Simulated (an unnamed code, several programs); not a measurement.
CuGaSe₂, ordered on the zincblende lattice (P-4m2) with 4 atoms a cell, relaxed with r2SCAN in the unnamed code (plane waves, PAW): the symmetry is P-4m2 (No. 115, tetragonal); conventional cell a = 3.931 Å, c = 5.642 Å, 21.79 Å³ an atom. Around Cu lie 4 Se at 2.40 Å; around Se lie 2 Cu at 2.40 Å and 2 Ga at 2.44 Å; around Ga lie 4 Se at 2.44 Å. The cell was then scaled with its shape and fractional coordinates held, which makes it stiffer than a relaxed compression. These are computed values for a spin-unpolarised cell that may be hypothetical; none is a measurement.

```csv
V (Å³/atom),E (meV/atom)
20.486,19.41
21.140,4.55
21.793,0.00
23.101,15.40
```

(1) Pass a cubic E = c₀ + c₁u + c₂u² + c₃u³, with u = V − 21.630 Å³, through these points.

(2) Where is the minimum, and what bulk modulus follows?

(3) Predict the energy and the pressure at the withheld volume, 22.447 Å³.

Answers

(1) c₀ = 0.26, c₁ = -3.307, c₂ = 10.649, c₃ = -0.9546 (meV and Å³).

(2) dE/du = 0 at u = +0.159, so V₀ = 21.79 Å³. B = V₀ d²E/dV² = 21.79 × (2c₂ + 6c₃u) = 21.79 × 20.390 = 444 meV/Å³, and 1 meV/Å³ is 0.16022 GPa: 71 GPa. A third-order Birch-Murnaghan fit to all five points gives 21.79 Å³ and 70 GPa.

(3) With u = +0.817: E ≈ 4.15 meV and P = −dE/dV ≈ -1.95 GPa. The run gives 4.10 meV and, from its stress, -1.95 GPa.

Time and hardware: 5 of the runs behind this (r2SCAN single point; inputs of 4 atoms) took 12 s of wall time each, on 2 threads of Arm Neoverse V1. Launch command: `dft run input.yaml --threads 2 --pin off --max-ram 2764MiB --backend cpu --events-out ev --progress --plain --runs-dir out`. The hosts were shared with other jobs. The unnamed code was a development build.
